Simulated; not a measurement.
# Is this CrB structure a true minimum?

It was reached by relaxing an invented guess, and it needn't be the stable form of this composition.

Theory: DFT PBE, scalar-relativistic, plane waves, PAW. Plane waves to 420 eV, a k mesh through Γ of 12×12×8 on the computed 4-atom cell and Gaussian smearing (0.10 eV); no spin polarisation.

The cell below (4 atoms, space group P6/mmm (No. 191)) is relaxed within its symmetry.

```cif
data_structure
_symmetry_space_group_name_H-M 'P 1'
_symmetry_Int_Tables_number 1
_cell_length_a 2.9217
_cell_length_b 2.9217
_cell_length_c 4.9995
_cell_angle_alpha 90.000
_cell_angle_beta 90.000
_cell_angle_gamma 120.000
_cell_volume 36.96
loop_
_atom_site_label
_atom_site_type_symbol
_atom_site_fract_x
_atom_site_fract_y
_atom_site_fract_z
_atom_site_occupancy
Cr1 Cr 0.00000 0.00000 0.21237 1
Cr2 Cr 0.00000 0.00000 0.78763 1
B1 B 0.33333 0.66667 0.50000 1
B2 B 0.66667 0.33333 0.50000 1
```

For the test a repeat of it with 8 atoms (edges 2.92, 5.00, 5.06 Å) was strained at random (σ = 1.5 % a component), the atoms were moved at random (σ = 0.05 Å), and all was relaxed again on a coarse 8×4×4 mesh (in the run’s order of axes) with 0.20 eV smearing, with no symmetry imposed.

Trial moments died out on the coarse mesh, so the last step has no spin; another magnetic start might hold.

Question: Does it come back?

Answer: It doesn't return. The energy falls by 175 meV/atom on that mesh, the volume changes by -4.5 %, and the end has space group R-3m (No. 166) at a loose tolerance. Relaxed again on a 12×12×12 mesh with 0.10 eV smearing, the new structure lies 174 meV/atom below the first (mesh in the axes of the run's cell; the cell below is made exact in the group named). Space group R-3m (No. 166), trigonal, a = 2.905 Å, c = 14.480 Å. Cr is surrounded by 6 B at 2.18–2.19 Å; B is surrounded by 3 B at 1.68 Å and 6 Cr at 2.18–2.19 Å.

```cif
data_structure
_symmetry_space_group_name_H-M 'P 1'
_symmetry_Int_Tables_number 1
_cell_length_a 5.1100
_cell_length_b 5.1100
_cell_length_c 5.1100
_cell_angle_alpha 33.033
_cell_angle_beta 33.033
_cell_angle_gamma 33.033
_cell_volume 35.29
loop_
_atom_site_label
_atom_site_type_symbol
_atom_site_fract_x
_atom_site_fract_y
_atom_site_fract_z
_atom_site_occupancy
Cr1 Cr 0.40303 0.40303 0.40303 1
Cr2 Cr 0.59697 0.59697 0.59697 1
B1 B 0.16708 0.16708 0.16708 1
B2 B 0.83292 0.83292 0.83292 1
```

Wall times, where recorded: PBE single point (8 atoms), 6.8 s; PBE cell relaxation (4 runs, 4 to 8 atoms), 28 s to 4.4 min each. They ran on one thread of Intel Xeon Platinum 8259CL (Skylake/Cascade Lake). Launch command: `dft run input.yaml --threads 1 --pin off --max-ram 2560MiB --backend cpu --events-out ev --progress --plain --runs-dir out`. The times give a sense of scale, and aren't a controlled comparison. The hosts were shared, so the times are rough. The program was a development build.
